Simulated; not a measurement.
# NaFeO2-type NaLuSe2

Method: PBE, scalar-relativistic; no spin polarisation; PAW, 420 eV, 10×10×10 k-mesh, Gaussian smearing of 0.05 eV. The datasets are the program's generated set soft_2.

```
Na Lu Se
1.0
     2.03446    1.17460    7.00228
    -2.03446    1.17460    7.00228
     0.00000   -2.34919    7.00228
Na Lu Se
1 1 2
Direct
  0.50000 0.50000 0.50000
  0.00000 0.00000 0.00000
  0.25814 0.25814 0.25814
  0.74186 0.74186 0.74186
```

This is a trial structure made by placing the elements on a prototype's sites, so it needn't be the stable form.

The cell is relaxed to zero pressure at this level.

The cell has space group R-3m (read at 0.01 Å). In it the stress is 0.02, 0.02, 0.02, 0.00, 0.00, 0.00 GPa and the largest force component 0.007 eV/Å. Each change below starts from this cell, without further relaxation. Stress is in GPa, positive in compression, in the order xx, yy, zz, yz, xz, xy; energies are counted from the cell above.

Question: One atom was moved along a Cartesian axis, and these forces appeared. Which atom, and about how far?
```
atom  Fx (eV/Å)     Fy      Fz
 Na1      0.000  0.000   0.002
 Lu2      0.000  0.000   0.084
 Se3      0.000  0.000  -0.130
 Se4      0.000  0.000   0.044
```

Answer: Atom 3 (Se) is moved by 0.02 Å along z; the energy changes by 1.4 meV per cell.

Question: What stress follows from an engineering strain of 3 % in zz, atoms carried along?

Answer: -0.89, -0.89, -2.40, 0.00, 0.00, 0.00 GPa; the energy changes by 22.7 meV per cell. The gap on the mesh goes from 1.92 eV to 1.88 eV.
| atom | Fx (eV/Å) | Fy | Fz |
| --- | --- | --- | --- |
| Na1 | 0.000 | 0.000 | 0.000 |
| Lu2 | 0.000 | 0.000 | 0.000 |
| Se3 | 0.000 | 0.000 | 0.217 |
| Se4 | 0.000 | 0.000 | -0.217 |
The change of the stress over the strain gives a clamped-atom stiffness of about 81 GPa for this component, a secant value that lies under the elastic constant in tension and over it in compression, by several per cent for each per cent of strain.
In a harmonic crystal the energy would rise by V(½Cε² − σ₀ε), with σ₀ the stress of the unstrained cell, = 22.4 meV, which matches.

Kohn–Sham gaps of semilocal functionals lie under measured ones, often by a third or more. No spin–orbit coupling, a notable omission for heavy elements.

Cost: 3 timed runs behind this (PBE single point; inputs of 4 atoms) took 14 to 80 s of wall time each, on 2 threads of Arm Neoverse V2. Launch command: `dft run input.yaml --threads 2 --pin off --max-ram 2662MiB --backend cpu --events-out ev --progress --plain --runs-dir out`. The hosts were shared, so the times are rough. The program was a development build.
